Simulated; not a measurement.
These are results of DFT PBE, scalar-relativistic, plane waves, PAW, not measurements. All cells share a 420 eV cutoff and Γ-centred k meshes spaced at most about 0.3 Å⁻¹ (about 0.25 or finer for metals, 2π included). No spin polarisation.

Temperature and zero-point effects are left out.

Problem. Which of these relaxed structures of Ti₂As₂S is the lowest in energy?
A.

```
Ti As S
1.0
     3.51923    0.00000    0.00000
     0.00000    3.51923    0.00000
     0.00000    0.00000    8.56555
Ti As S
2 2 1
Direct
  0.50000 0.50000 0.75888
  0.50000 0.50000 0.24112
  0.00000 0.00000 0.15647
  0.00000 0.00000 0.84353
  0.50000 0.50000 0.50000
```

B.

```
Ti As S
1.0
     3.39934    0.00000    0.00000
    -1.69967    2.94391    0.00000
     0.00000    0.00000    9.37373
Ti As S
2 2 1
Cartesian
  0.0000 1.9626 7.9417
  1.6997 0.9813 1.4320
  0.0000 1.9626 3.1720
  1.6997 0.9813 6.2018
  0.0000 0.0000 0.0000
```

C.

```
Ti As S
1.0
     3.49663    0.00000    0.00000
    -1.74832    3.02817    0.00000
     0.00000    0.00000   18.31872
Ti As S
4 4 2
Direct
  0.33333 0.66667 0.66365
  0.66667 0.33333 0.33635
  0.66667 0.33333 0.16365
  0.33333 0.66667 0.83635
  0.66667 0.33333 0.58168
  0.33333 0.66667 0.41832
  0.33333 0.66667 0.08168
  0.66667 0.33333 0.91832
  0.00000 0.00000 0.25000
  0.00000 0.00000 0.75000
```

Solution. C. The next of these, B, lies 16 meV/atom higher. Forms: C P6_3/mmc; B P-3m1; A P4/mmm. Counting As or S atoms around Ti (for each partner element, those within 1.25 times its shortest distance or 1.15 times the sum of covalent radii, where it is the nearest in units of that sum or under 1.3): C has Ti 6; B has Ti 6; A has Ti 5. All come from invented guesses. The lowest form computed isn't among them: it has space group P-3m1 (No. 164), 18.3 Å³/atom and lies 51 meV/atom below the best shown.

The k mesh leaves some 4 meV/atom of noise in the energy of each metallic cell. Weakly bound directions are ill-defined at this level, which has no dispersion term (P6_3/mmc, P-3m1), and this can change margins and order among such cells. Cells relaxed within their symmetry can be saddle points. Some types were kept out of the candidates beforehand, so the set may lack a known form.
